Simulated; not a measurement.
BN (zincblende) was put through the program (plane waves). The geometry is the PBEsol minimum.

The cell given to it:
```
B N
1.0
     0.00000    1.80285    1.80285
     1.80285    0.00000    1.80285
     1.80285    1.80285    0.00000
B N
1 1
Cartesian
  0.0000 0.0000 0.0000
  0.9014 0.9014 0.9014
```

The output, standing remarks left out:
```
Pseudopotential: B, paw, valence charge 3, recommended cutoff 420 eV
Pseudopotential: N, paw, valence charge 5, recommended cutoff 420 eV
Crystal: 2 atoms, lattice volume = 11.719 Å³
Basis set: ecut = 420 eV, 259 PW (Γ)
Bands: 8, of which v1, the nominal top of the filled ones, is band 4 counted from 1 (3 counted from 0)
Symmetry: 24 space group operations
k-points: 171 of 1000 (irreducible under 4 space group operations, time reversal used)
SCF converged after 6 iterations
Free energy (F): -533.836489 eV
Fermi energy:    11.258932 eV
--- Phonons (Γ-DFPT): 2 representative perturbations + reference, on 171 of 1000 k-points ---
  Γ frequencies (cm⁻¹): 0.00 0.00 0.00 1046.54 1046.54 1046.54
  ε∞ (high-frequency dielectric tensor):
        4.631960     0.000000     0.000000
        0.000000     4.631960     0.000000
        0.000000     0.000000     4.631960
  ε⁰ (static dielectric tensor: ions relaxed, cell fixed):
        6.904770     0.000000     0.000000
        0.000000     6.904770     0.000000
        0.000000     0.000000     6.904770
  ε⁰ − ε∞ (ionic part):
        2.272811     0.000000     0.000000
        0.000000     2.272811     0.000000
        0.000000     0.000000     2.272811
  Born effective charges Z* (e; rows j = field, columns β = displacement):
    site 0:
         1.90191    0.00000    0.00000
         0.00000    1.90191    0.00000
         0.00000    0.00000    1.90191
    site 1:
        -1.90191    0.00000    0.00000
         0.00000   -1.90191    0.00000
         0.00000    0.00000   -1.90191
  ε∞ is read to err by 1.1e-2, Z* by 7.0e-3 e
  optical modes at Γ without the LO–TO term, one row a degenerate level:
      ω (cm⁻¹)  modes    IR ((D/Å)²/amu)
       1046.54      3            41.0339
  optical modes at Γ + LO–TO along q̂ = [1.0000, 0.0000, 0.0000]:
      ω (cm⁻¹)  modes    IR ((D/Å)²/amu)
       1046.54      2            27.3560
       1277.76      1            13.6780
  optical modes at Γ + LO–TO along q̂ = [0.0000, 1.0000, 0.0000]: as above
  optical modes at Γ + LO–TO along q̂ = [0.0000, 0.0000, 1.0000]: as above
```

Question: Write the input file that gave this output.

Answer:
```yaml
crystal:
  # lattice and atoms as above
kpoints:
  mp_grid: { grid: [10, 10, 10] }
hamiltonian:
  xc: pbesol
scf:
  occupations: { method: fixed }
phonons:
  method: dfpt
  dielectric: true
  qpoints: [[0, 0, 0]]
  rigid_motions: translations
```
There is no exchange loop, so no exact exchange. Frequencies at Γ with ε∞ and Born charges come from phonons by dfpt with dielectric on. Close relatives of this functional can't be ruled out from these lines alone. Keys that aren't typed take their defaults; thresholds and the kind of smearing can't be read off these lines.

Command: `dft run input.yaml --threads 4 --pin off --max-ram 7372MiB --backend cpu --events-out ev --progress --plain --runs-dir out`.

Question: It took 4.6 s on 4 threads of Arm Neoverse V2, on a shared host, load about 0.4 per core. What peak of host memory did it reach?

Answer: About 0.38 GiB.

Spin-unpolarised throughout; all numbers are computed.
